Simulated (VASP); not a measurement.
## WSeS: relaxation of cell and atoms with r2SCAN+rVV10

Slab: WSeS, a slab with vacuum.

```
W S Se
1.0
     3.23779    0.00000    0.00000
    -1.61890    2.80401    0.00000
     0.00000    0.00000   21.32114
W S Se
1 1 1
Direct
  0.00000 0.00000 0.50266
  0.33333 0.66667 0.57442
  0.33333 0.66667 0.42292
```

The cell was built by a generator and needn't be a form met in nature.

```json
{"Program": "VASP 6.6.1", "Task": "relaxation of cell and atoms", "Functional": "r2SCAN", "Dispersion": "rVV10", "Potentials or basis": "VASP PAW PBE potentials, release 64 (W_sv, S, Se)", "Cutoff": "600 eV", "k mesh": "12 × 12 × 1", "Occupations": "gaussian, width 0.03 eV", "Spin": "no spin polarisation", "Further INCAR settings": "ALGO = Normal; EDIFF = 1e-07; IBRION = 2; EDIFFG = -0.005; NSW = 90; ISIF = 3"}
```

The energy gained by relaxing is 0.0 meV/atom. The ionic steps are 3 and the largest force after relaxing is 0.004 eV/Å. The band gap on the k mesh is 1.84 eV, direct.

Forces on the atoms (eV/Å):
```
W    0.000  0.000  0.004
S    0.000  0.000 -0.001
Se   0.000  0.000 -0.003
```

Final structure:
```yaml
crystal:
  lattice:
    - [3.23778, 0.00000, 0.00000]
    - [-1.61889, 2.80400, 0.00000]
    - [0.00000, 0.00000, 21.32114]
  atoms:
    - { symbol: W, position: [0.00000, 0.00000, 0.50267] }
    - { symbol: S, position: [0.33333, 0.66667, 0.57442] }
    - { symbol: Se, position: [0.33333, 0.66667, 0.42291] }
```

Levels at points of the mesh, in eV from the valence-band top:
| k point | band 10 | band 11 | band 12 | band 13 | band 14 | band 15 | band 16 | band 17 |
| --- | --- | --- | --- | --- | --- | --- | --- | --- |
| (0.00, 0.00, 0.00) | -2.34 | -1.38 | -1.38 | -0.05 | 3.13 | 3.13 | 3.37 | 3.37 |
| (0.50, 0.00, 0.00) | -3.41 | -2.26 | -1.14 | -0.96 | 2.82 | 3.18 | 4.20 | 4.86 |

Run time: 23 min on 2 MPI ranks on AMD EPYC 9R45 (Zen 5) (shared host), peak memory 0.94 GiB a rank.

Caveat: the PAW data sets were made with another functional, which shifts forces and pressure a little; spin-orbit coupling is left out, which moves the levels of the heavy elements. r2SCAN opens gaps a little over a GGA but as a rule still falls short of measured ones.
